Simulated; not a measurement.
**Structures of ZrAlC: which is lowest?**

Plane-wave DFT with scalar-relativistic PAW potentials, cutoff 420 eV, Γ-centred meshes chosen by cell and gap, Gaussian smearing with energies taken to zero width. Every cell was relaxed (cell and atoms) in a run of its own, within the symmetry of its start. Functional: PBE.

Relaxed structures (starts from databases or built by putting these elements on another compound's sites):
A. P4/mmm, 3 atoms in the computed cell, a = 3.299 Å, c = 3.983 Å; sites (symmetry × multiplicity) Zr 4/mmm × 1, Al 4/mmm × 1, C 4/mmm × 1; start: built
B. P6_3mc, 6 atoms in the computed cell, a = 3.296 Å, c = 9.048 Å; sites (symmetry × multiplicity) Zr 3m. × 2, Al 3m. × 2, C 3m. × 2; start: built
C. P4/nmm, 6 atoms in the computed cell, a = 3.471 Å, c = 6.955 Å; sites (symmetry × multiplicity) Zr 4mm × 2, Al -4m2 × 2, C 4mm × 2; start: built

Rank them by energy. Could pressure change the order?

| structure | group | E − E(lowest) (meV/atom) | V (Å³/atom) | gap on mesh (eV) |
| --- | --- | --- | --- | --- |
| A | P4/mmm | 0.0 | 14.45 | 0.00 |
| B | P6_3mc | 37 | 14.19 | 0.00 |
| C | P4/nmm | 293 | 13.97 | 0.00 |

A is lowest, 37 meV/atom under B. C is denser by 0.48 Å³/atom, so pressure favours it: ΔE/ΔV, with ΔE in eV and 1 eV/Å³ = 160.2 GPa, gives about 98 GPa for equal enthalpy if both cells were rigid; at such pressures compression changes ΔV much, so this is a scale only. Other structures may lie lower than all of these, and vibrations aren't counted.

Cost: 3 timed runs behind this (PBE cell relaxation; inputs of 3 to 6 atoms) needed 51 to 92 s of wall time each, on one thread of Intel Xeon Platinum 8259CL (Skylake/Cascade Lake). Launch command: `dft run input.yaml --threads 1 --pin off --max-ram 2560MiB --backend cpu --events-out ev --progress --plain --runs-dir out`. The hosts were shared, so the times are rough. The program was a development build.
